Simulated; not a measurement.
An input:

```yaml
crystal:
  lattice:
    - [0.0, 1.8760285197, 1.8760285197]
    - [1.8760285197, 0.0, 1.8760285197]
    - [1.8760285197, 1.8760285197, 0.0]
  atoms:
    - { symbol: Re, position: [0.0, 0.0, 0.0] }
hamiltonian:
  xc: pbe
  pseudopotentials:
    kind: paw
    paw:
      Re: "pseudopotentials/Re.paw"
basis:
  ecutwfc: 420
  fft_grid_basis: typed
kpoints:
  mp_grid: { grid: [23, 23, 23], shift: [0, 0, 0] }
magnetization:
  spin_polarized: false
scf:
  occupations: { method: fermi_dirac, width: 0.1 }
output:
  stress: true
```

Terminal output

```
Engine: dft, x86_64-unknown-linux-gnu
Pseudopotentials: kind: paw
Pseudopotential: Re, paw, valence charge 15, recommended cutoff 420 eV (normal) 
Functional definition: PBE
  parameter kappa = 0.804
  parameter beta = 0.06672455060314922
  exchange = pbe_x(kappa = kappa, mu = beta*pi^2/3)
  correlation = pbe_c(beta = beta)
Crystal: 1 atoms, lattice volume = 13.205 Å³
Basis set: ecut = 420 eV, 259 PW (Γ)
Bands: 12, of which v1, the nominal top of the filled ones, is band 8 counted from 1 (7 counted from 0)
Symmetry: 48 space group operations
Space group: Fm-3m (ITA 225), of the structure as read, at distance tolerance 2.4e-5 Å
k-points: 364 of 12167
Non-local potential: Re, projectors of the file, l = 0: 3, l = 1: 2, l = 2: 2, l = 3: 1
PAW form: soft (Blöchl's): semilocal exchange-correlation on the pseudo side does not see the compensation charge
PAW one-centre angular grid: Re, 590 points (default); XC on 64 Gauss nodes
Initial density: superposition of atomic densities (neutral atoms: chi_scale 0, normalization atom), corrected by the library's trained network
Initial wavefunctions: pseudopotential atomic-orbital guess
Functional: x = pbe(κ = 0.804, μ = 0.2195149727645171), c = pbe(β = 0.06672455060314922)
SCF iter   1: F=—  HF=-10867.720016 eV  |F-HF|=—  |Δ(HF+E_count)|=         —  Δρ=6.15e-3  dr2=1.10e-3  ethr=1.77e-3  ⟨swp⟩=5.1  Hψ=23144  notcnv=0
SCF iter   2: F=—  HF=-10867.720468 eV  |F-HF|=—  |Δ(HF+E_count)|=   4.52e-4  Δρ=3.11e-3  dr2=2.52e-4  ethr=7.34e-6  ⟨swp⟩=1.5  Hψ=7833  notcnv=0
SCF iter   3: F=—  HF=-10867.720652 eV  |F-HF|=—  |Δ(HF+E_count)|=   1.84e-4  Δρ=2.09e-4  dr2=2.36e-6  ethr=1.68e-6  ⟨swp⟩=1.1  Hψ=4429  notcnv=0
SCF iter   4: F=—  HF=-10867.720652 eV  |F-HF|=—  |Δ(HF+E_count)|=   3.37e-7  Δρ=3.38e-5  dr2=4.93e-8  ethr=1.57e-8  ⟨swp⟩=2.4  Hψ=6272  notcnv=0
iter 5 did not close the SCF: its close was put off for the readings that it lacked (scf_convergence_deferred on its scf_iter line)
SCF iter   5: F=-10867.720652 eV  HF=-10867.720652 eV  |F-HF|=7.97e-9  |Δ(HF+E_count)|=  7.51e-10  Δρ=1.34e-5  dr2=1.10e-8  ethr=3.29e-10  ⟨swp⟩=2.0  Hψ=7109  notcnv=0
SCF iter   6: F=-10867.720652 eV  HF=-10867.720652 eV  |F-HF|=4.07e-10  |Δ(HF+E_count)|=   4.67e-9  Δρ=3.22e-6  dr2=5.88e-10  ethr=7.33e-11  ⟨swp⟩=1.0  Hψ=13061  notcnv=0
SCF 1 converged in 6 iterations: F = -10867.720652 eV  dr2 = 5.88e-10
SCF converged after 6 iterations
Free energy (F): -10867.720652 eV
Harris-Foulkes:  -10867.720652 eV  (|F-HF|=4.07e-10)
Internal energy: -10867.694930 eV  (E = F + TS)
E sigma→0 (E₀):  -10867.707791 eV
Entropy (-TS):   -0.025721 eV (-25.721 meV/atom)
Fermi energy:    27.465726 eV
--- Per-component energies (eV) ---
  E_band       = -26.219103
  E_kinetic    = 549.539176
  E_local      = -667.374591  (includes V_loc(G=0)·N_el)
  E_nonlocal   = 48.283051
  E_hartree    = 247.647702
  E_xc         = -406.767425
  E_vxc        = -307.701856  (∫ρ·V_xc dr)
  E_paw        = -8659.496977  (= ΣΔE_a)
  E_vpaw       = -144.259631  (= ΣTr[D̂ρ^β])
  E_aug_tail   = -0.000070  (compensation charges beyond the density's cutoff)
  E_ewald      = -1979.525796
  E_smearing   = -0.025721  (= −TS)
  E_closure    = 0.000000  (closes the sum)
  Σ components = -10867.720652   (vs F -10867.720652, Δ=0.00e0)
--- Stress (GPa, compression-positive) ---
       61.284055       0.000000       0.000000
        0.000000      61.284055       0.000000
        0.000000      -0.000000      61.284055
  P = ⅓ Tr σ = 61.2841 GPa (612.841 kbar)
```

Cost: the PBE equation of state behind this needed 5.3 s of wall time on one thread (processor not recorded). The program was a development build.
